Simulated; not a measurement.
This is a relaxation of cell and atoms with the program on Cd₂SeS placed in the structure of Zn2SeS (space group No. 115); the level of theory is r2SCAN+rVV10. The starting cell comes from a relaxation with PBEsol.

```yaml
crystal:
  lattice:
    - [4.2106743169, 0.0, 0.0]
    - [0.0, 4.2106743169, 0.0]
    - [0.0, 0.0, 5.9473864618]
  atoms:
    - { symbol: Cd, position: [0.5, 0.0, 0.7623015862] }
    - { symbol: Cd, position: [0.0, 0.5, 0.2376984138] }
    - { symbol: Se, position: [0.0, 0.0, 0.5] }
    - { symbol: S, position: [0.5, 0.5, 0.0] }
kpoints:
  mp_grid: { grid: [6, 6, 4] }
hamiltonian:
  xc: r2scan
  dispersion: rvv10
scf:
  occupations: { method: fermi_dirac, width: 0.03 }
relax:
  f_tol: 0.01
  cell: {}
  max_steps: 120
output:
  write_density: true
  write_potential: true
  elf: true
  volumetric_format: npy
```

The trajectory has 4 recorded frames, each with positions in Å and forces in eV/Å. The last, and any step after a large change of cell, is solved on a basis re-selected at its cell; pressure is positive in compression.

Step 1: energy 0.0 meV/atom from step 1, largest force component 0.007 eV/Å, pressure +0.68 GPa
```xyz
4
Lattice="4.2107 0.0000 0.0000 0.0000 4.2107 0.0000 0.0000 0.0000 5.9474" Properties=species:S:1:pos:R:3:forces:R:3 pbc="T T T"
Cd    2.1053    0.0000    4.5337    0.0000    0.0000   -0.0066
Cd    0.0000    2.1053    1.4137    0.0000    0.0000    0.0066
Se    0.0000    0.0000    2.9737    0.0000    0.0000    0.0000
S     2.1053    2.1053    0.0000    0.0000    0.0000    0.0000
```

**Question.** How does the relaxation go on, and where does it end?

**Answer.**
Step 2: energy -0.5 meV/atom from step 1, largest force component 0.027 eV/Å, pressure -0.17 GPa
```xyz
4
Lattice="4.2308 0.0000 0.0000 0.0000 4.2308 0.0000 0.0000 0.0000 5.9753" Properties=species:S:1:pos:R:3:forces:R:3 pbc="T T T"
Cd    2.1154    0.0000    4.5568    0.0000    0.0000   -0.0267
Cd    0.0000    2.1154    1.4186    0.0000    0.0000    0.0267
Se    0.0000    0.0000    2.9877    0.0000    0.0000    0.0000
S     2.1154    2.1154    0.0000    0.0000    0.0000    0.0000
```

Step 3: energy -0.6 meV/atom from step 1, largest force component 0.001 eV/Å, pressure 0.00 GPa
```xyz
4
Lattice="4.2271 0.0000 0.0000 0.0000 4.2271 0.0000 0.0000 0.0000 5.9691" Properties=species:S:1:pos:R:3:forces:R:3 pbc="T T T"
Cd    2.1136    0.0000    4.5489    0.0000    0.0000    0.0008
Cd    0.0000    2.1136    1.4202    0.0000    0.0000   -0.0008
Se    0.0000    0.0000    2.9845    0.0000    0.0000    0.0000
S     2.1136    2.1136    0.0000    0.0000    0.0000    0.0000
```

Step 4: energy -0.6 meV/atom from step 1, largest force component 0.001 eV/Å, pressure 0.00 GPa
```xyz
4
Lattice="4.2271 0.0000 0.0000 0.0000 4.2271 0.0000 0.0000 0.0000 5.9691" Properties=species:S:1:pos:R:3:forces:R:3 pbc="T T T"
Cd    2.1136    0.0000    4.5489    0.0000    0.0000    0.0008
Cd    0.0000    2.1136    1.4202    0.0000    0.0000   -0.0008
Se    0.0000    0.0000    2.9845    0.0000    0.0000    0.0000
S     2.1136    2.1136    0.0000    0.0000    0.0000    0.0000
```

The walk took 3 steps and changed the volume by +1.1 %. The last SCF, on a fresh basis, lies 0.6 meV an atom below the first. At the end: it is tetragonal, P-4m2 (No. 115); a = 4.227 Å, c = 5.969 Å in the conventional setting, 26.66 Å³ an atom. Cd has 2 S at 2.55 Å and 2 Se at 2.63 Å; Se has 4 Cd at 2.63 Å; S has 4 Cd at 2.55 Å.

Run as `dft run input.yaml --threads 2 --pin off --max-ram 2211MiB --backend cpu --events-out ev --progress --plain --runs-dir out`.

**Question.** What wall time did it need on 2 threads of Intel(R) Xeon(R) Processor @ 2.50GHz (Skylake/Cascade Lake) (shared host), and what peak of host memory did it reach?

**Answer.** About 2.6 min, with a peak of 0.72 GiB.

The calculation is spin-unpolarised, and the structure need not be a phase that has been made.
